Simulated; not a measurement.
Wanted: the native input for a run.

| Item | Value |
| --- | --- |
| Task | single point |
| Functional | PBE |
| Potentials or basis | built-in PAW |
| Cutoff | 420 eV (not typed: the program's choice for these potentials) |
| k mesh | 7 × 7 × 10 |
| Occupations | fermi-dirac, width 0.05 eV |
| Spin | no spin polarisation |

Crystal: MgSe.

```
Mg Se
1.0
     4.49026    0.00000    0.00000
    -2.24513    3.88868    0.00000
     0.00000    0.00000    2.75881
Mg Se
1 1
Direct
  0.00000 0.00000 0.00000
  0.66667 0.33333 0.50000
```

The cell was built by a generator and needn't be a form met in nature.

The cell isn't the ideal one: as made, not relaxed: random cell by space group and Wyckoff sites (P-6m2, No. 187).

The input as run:

input.yaml

```yaml
crystal:
  lattice:
    - [4.49025951, 0.0, 0.0]
    - [-2.24512975, 3.8886788, 0.0]
    - [0.0, 0.0, 2.7588116]
  atoms:
    - { symbol: Mg, position: [0.0, 0.0, 0.0] }
    - { symbol: Se, position: [0.66666667, 0.33333333, 0.5] }
hamiltonian:
  xc: pbe
  pseudopotentials: { kind: paw }
kpoints:
  mp_grid: { grid: [7, 7, 10] }
scf:
  occupations: { method: fermi_dirac, width: 0.05 }
output:
  forces: true
  stress: true
  eigenvalues: true
  write_density: true
  write_potential: true
  elf: true
  volumetric_format: npy
```

Potentials or basis: built-in PAW.

Command:

```console
$ dft run input.yaml --threads 2 --pin off --max-ram 5632MiB --backend cpu --events-out ev --progress --plain --runs-dir out
```

Results of the run:

```yaml
Pressure: 2.8 GPa
Band_gap_on_the_k_mesh: none (metal or under the smearing width)
```

Wall time 3.5 s on 2 threads of Arm Neoverse V1, with other jobs on the host, peak memory 0.34 GiB.
